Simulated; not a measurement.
The calculation used DFT PBE, scalar-relativistic, plane waves, PAW. Settings: cutoff 420 eV, Γ-centred meshes spaced at most about 0.3 Å⁻¹ (2π included), Gaussian smearing. No spin polarisation in the final relaxations.

All energies are static (0 K, no zero-point motion). All come from trial cells, and lower structures may exist.

Question: These unrelaxed guesses for Sc2GaN3 are each relaxed within their symmetry. Order them by the energy at which they end, lowest first.
A.

```
Sc Ga N
1.0
    -1.71971    1.71971    7.29611
     1.71971   -1.71971    7.29611
     1.71971    1.71971   -7.29611
Sc Ga N
2 1 3
Direct
  0.66667 0.66667 0.00000
  0.33333 0.33333 0.00000
  0.00000 0.00000 0.00000
  0.83333 0.83333 0.00000
  0.50000 0.50000 0.00000
  0.16667 0.16667 0.00000
```

B.

```
Sc Ga N
1.0
     3.43942    0.00000    0.00000
    -1.71971    2.97863    0.00000
     0.00000    0.00000    8.42483
Sc Ga N
2 1 3
Direct
  0.33333 0.66667 0.66667
  0.66667 0.33333 0.33333
  0.00000 0.00000 0.00000
  0.66667 0.33333 0.83333
  0.00000 0.00000 0.50000
  0.33333 0.66667 0.16667
```

Answer: B (ends in P-3m1, 0 meV/atom), A (ends in I4/mmm, 24 meV/atom).

Cells relaxed within their symmetry can be saddle points. Some candidate types were left out of the draw beforehand, so a known form may be missing.

Timing: of two of the runs behind this (PBE cell relaxation; inputs of 6 atoms), the shorter needed 44 s of wall time and the longer 1.7 min, on one thread of Intel Xeon Platinum 8259CL (Skylake/Cascade Lake). Launch command: `dft run input.yaml --threads 1 --pin off --max-ram 2560MiB --backend cpu --events-out ev --progress --plain --runs-dir out`. The hosts were shared, and the program was a development build.
